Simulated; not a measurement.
All numbers below come from an electronic-structure code, DFT PBE, scalar-relativistic, plane waves, PAW. Settings of the last relaxation (8-atom cell): 420 eV, 10×10×10 k points, Gaussian smearing of 0.10 eV, collinear spin.

Formation energies are uncorrected and count from the elements' standard states at the same level.

Task: Give a relaxed trial structure of a cubic metal that holds Si and 2 more elements, with a formation energy near −0.51 eV/atom and about 12 Å³ per atom, in a cell of 8 atoms.

Result: CoSi₄Ru₃, space group Im-3m (No. 229). Co has 8 Si at 2.52 Å and 6 Ru at 2.91 Å; around Si lie 2 Co at 2.52 Å, 6 Ru at 2.52 Å and 6 Si at 2.91 Å; around Ru lie 8 Si at 2.52 Å, 2 Co at 2.91 Å and 4 Ru at 2.91 Å.

```
CELL_PARAMETERS angstrom
-2.91188 2.91188 2.91188
2.91188 -2.91188 2.91188
2.91188 2.91188 -2.91188
ATOMIC_POSITIONS crystal
Co 0.00000 0.00000 0.00000
Si 0.50000 0.50000 0.50000
Si 0.00000 0.50000 0.00000
Si 0.50000 0.00000 0.00000
Si 0.00000 0.00000 0.50000
Ru 0.50000 0.00000 0.50000
Ru 0.00000 0.50000 0.50000
Ru 0.50000 0.50000 0.00000
```

| Quantity | Value |
| --- | --- |
| Volume per atom | 12.34 Å³ |
| Density | 7.98 g/cm³ |
| Energy over the elements | −0.51 eV/atom |
| Gap on the 10×10×10 mesh of the 8-atom cell | 0 eV (a metal) |
| Net moment per atom | 0.09 μB |
| Moment by site | Co 0.6 μB |

The structure comes from a generated guess, relaxed at this level; another structure or a mixture of phases may lie lower. The answer needn't be unique; the calculation gave this one.

The magnetic state reached may not be the lowest. A structure relaxed within its symmetry needn't be a true minimum. Another cell of CoSi4Ru3 relaxed alike but without spin, in P4/mmm, lies 42 meV/atom lower, so this cell isn't the stable form at this level. Site moments count only spheres around the atoms; the net moment includes the space between them.

Wall-clock times with 8 atoms in the input, where recorded: PBE single point, 9.9 s; PBE cell relaxation (3 runs), 34 s to 1.9 min each. They ran on one thread of Arm Neoverse V2. Launch command: `dft run input.yaml --threads 1 --pin off --max-ram 2560MiB --backend cpu --events-out ev --progress --plain --runs-dir out`. This isn't a like-for-like benchmark. The hosts were shared, and the program was a development build.
